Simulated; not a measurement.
Step by step: GeSe, relaxation of cell and atoms

Method: DFT, PBE, PAW with the program's default frozen-core files, scalar-relativistic.

Command: `dft run input.yaml --threads 1 --pin off --max-ram 2048MiB --backend cpu --events-out ev --progress --plain --runs-dir out` The run took about 33 s on 1 thread of a shared machine.

```yaml
crystal:
  lattice:
    - [0.0, 2.4300472377, 2.4300472377]
    - [2.4300472377, 0.0, 2.4300472377]
    - [2.4300472377, 2.4300472377, 0.0]
  atoms:
    - { symbol: Ge, position: [0.0, 0.0, 0.0] }
    - { symbol: Se, position: [0.5, 0.5, 0.5] }
kpoints:
  mp_grid: { grid: [12, 12, 12] }
scf:
  occupations: { method: fermi_dirac, width: 0.08 }
hamiltonian:
  xc: pbe
  pseudopotentials: { kind: paw }
output:
  forces: true
  stress: true
  write_density: true
  write_potential: true
  elf: true
  volumetric_format: npy
relax:
  f_tol: 0.005
  max_steps: 80
  cell: {}
```

The cell is built from the rocksalt type as a first guess.

The cutoff is 420 eV; energies and pressures of the walk include the program's estimate of the Pulay term.

Each frame lists the cell vectors (Å), then Cartesian positions (Å); symmetry keeps all forces zero. Free energies count from the first step, -9762.1209 eV.

The walk took 10 evaluations in all; steps that aren't listed are left out.

Step 1: E = 0.0 meV, P = 66.83 GPa

```
cell 0.0000 2.4300 2.4300 2.4300 0.0000 2.4300 2.4300 2.4300 0.0000
Ge    0.0000    0.0000    0.0000
Se    2.4300    2.4300    2.4300
```

Step 2: E = -1349.0 meV, P = 34.46 GPa

```
cell 0.0000 2.5485 2.5485 2.5485 0.0000 2.5485 2.5485 2.5485 0.0000
Ge    0.0000    0.0000    0.0000
Se    2.5485    2.5485    2.5485
```

Step 3:

```
cell 0.0000 2.6670 2.6670 2.6670 0.0000 2.6670 2.6670 2.6670 0.0000
Ge    0.0000    0.0000    0.0000
Se    2.6670    2.6670    2.6670
```

Step 4: E = -2288.0 meV, P = 2.60 GPa

```
cell 0.0000 2.7679 2.7679 2.7679 0.0000 2.7679 2.7679 2.7679 0.0000
Ge    0.0000    0.0000    0.0000
Se    2.7679    2.7679    2.7679
```

Step 5: E = -2297.4 meV, P = 0.16 GPa

```
cell 0.0000 2.7921 2.7921 2.7921 0.0000 2.7921 2.7921 2.7921 0.0000
Ge    0.0000    0.0000    0.0000
Se    2.7921    2.7921    2.7921
```

Step 6: E = -2297.5 meV, P = 0.00 GPa

```
cell 0.0000 2.7938 2.7938 2.7938 0.0000 2.7938 2.7938 2.7938 0.0000
Ge    0.0000    0.0000    0.0000
Se    2.7938    2.7938    2.7938
```

Step 7: E = -2356.6 meV, P = 2.52 GPa (the cell of the step before, solved again on a basis chosen afresh, hence the jump)

Step 8: E = -2368.8 meV, P = 0.74 GPa

```
cell 0.0000 2.8199 2.8199 2.8199 0.0000 2.8199 2.8199 2.8199 0.0000
Ge    0.0000    0.0000    0.0000
Se    2.8199    2.8199    2.8199
```

Give the energy, pressure of step 3.

E = -2060.4 meV, P = 14.48 GPa
```
Ge    0.0000    0.0000    0.0000
Se    2.6670    2.6670    2.6670
```

How does the relaxation end?

It converges, with a = 5.663 Å, b = 5.663 Å, c = 5.663 Å, α = 90.00°, β = 90.00°, γ = 90.00° (conventional cell, space group Fm-3m). The last solve (on a basis chosen afresh for the final cell, so its energy is not quite comparable) gives E = -2370.2 meV, P = 0.02 GPa:
```
cell 0.0000 2.8313 2.8313 2.8313 0.0000 2.8313 2.8313 2.8313 0.0000
Ge    0.0000    0.0000    0.0000
Se    2.8313    2.8313    2.8313
```
